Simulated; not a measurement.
## Charge transition levels of an As vacancy in zincblende GaAs

Supercell of 63 atoms (a = 11.320 Å, b = 11.320 Å, c = 11.320 Å, α = 90.00°, β = 90.00°, γ = 90.00°), the single k point (¼, ¼, ¼) without its symmetry partners, the program with PAW and plane waves, without spin–orbit coupling. Each charge state was relaxed with PBEsol; where several starts ran, each row takes the lowest. The valence top and gap of the host come from its small cell on a dense mesh, with the band extrema sought between the mesh points, lined up by the mean potential. Energies hold the monopole and alignment terms (assumed dielectric constant 12.9) and put the Fermi level at the host's valence top.

PBEsol (host gap 0.42 eV):

```csv
charge,energy less that of q = +3 (eV),moment (μB),nearest atoms to the placed atom or the middle of the vacant sites (Å)
+3*,0.000,0 (no spin),"Ga 2.01, Ga 2.04, Ga 2.84, Ga 2.94"
+2*,-0.801,0.7,"Ga 2.17, Ga 2.17, Ga 2.36, Ga 2.91"
+1,-1.472,0 (no spin),"Ga 2.22, Ga 2.22, Ga 2.29, Ga 2.92"
0,-1.155,1.0,"Ga 2.14, Ga 2.20, Ga 2.20, Ga 2.26"
−1,-0.852,0 (no spin),"Ga 1.85, Ga 2.09, Ga 2.11, Ga 2.13"
−2,-0.065,1.0,"Ga 1.82, Ga 1.90, Ga 2.00, Ga 2.00"
```

(1) Where do the PBEsol transition levels lie? A level (q/q′) is [E(q′) − E(q)]/(q − q′).

* the charge sits partly or wholly in a band of the host, so this cell can't place a level with this state, and a match or miss with it says little.

A level within a few tenths of an eV of an edge may be shallow, or near the edge only because that functional's gap is too small. A cell of this size at one k point can't place a shallow carrier.

Each state relaxed from few starts and may have missed a lower structure; the structure can change with the charge, also beyond the atoms listed.

The alignment term reaches 0.88 eV here, and the levels are uncertain by a good part of that.

By PBEsol the host's top filled band at this k point lies 0.24 eV below the valence top and its lowest empty band 0.61 eV above the conduction edge. A charge in those bands shifts the levels by as much, and the point-charge term doesn't apply to it.

A level outside the gap means that one of its two charge states isn't stable for a Fermi level in the gap, in this cell.

## Answers

(1) Among the charges computed, from the valence top: (+3/+2) at -0.80 eV (with a starred state), below the gap; (+2/+1) at -0.67 eV (with a starred state), below the gap; (+1/−1) at 0.31 eV; (−1/−2) at 0.79 eV, above the gap. The state 0 is never the lowest among those computed.

From +1 to −2, the nearest Ga atoms draw steadily closer to the vacant site. The likely reason is that added electrons fill combinations of the Ga dangling bonds that are bonding between neighbours across the vacancy, so closer approach lowers their energy. In the +1 state one Ga instead sits well outward, at 2.92 Å. This suggests that it has an empty dangling orbital and flattens towards its As neighbours, leaving the electron pair to the other three.

Such relaxation, together with electron pairing, can offset the Coulomb cost of a second electron and favour a direct +1/−1 transition. Here, however, the neutral state loses by so little that negative-U behaviour is only a possibility. Nor does the position of (−1/−2) above the gap rule out the doubly negative vacancy in real n-type GaAs: the true gap is much wider than 0.42 eV, an underestimate typical of semilocal functionals, and could accommodate that level.

Wall-clock times, where recorded: PBEsol single point (3 runs, 2 to 4 atoms), 1.6 to 8.4 s each on 2 to 8 threads, plus one NVIDIA GB300 GPU for one of the runs; PBEsol relaxation (6 runs, 63 atoms), 9.5 to 42 s each on one NVIDIA GB300 GPU, with 8 threads. They ran on 2 to 8 threads of Arm Neoverse V2 (where recorded), plus one NVIDIA GB300 GPU for 7 of the runs. Launch command of the longest: `dft run in.yaml --threads 8 --pin off --max-ram 118750MiB --runs-dir r --events-out ev --progress --plain --backend cuda --devices 0,`. The times give a sense of scale, and aren't a controlled comparison. Some machines were shared, and the program was a development build.
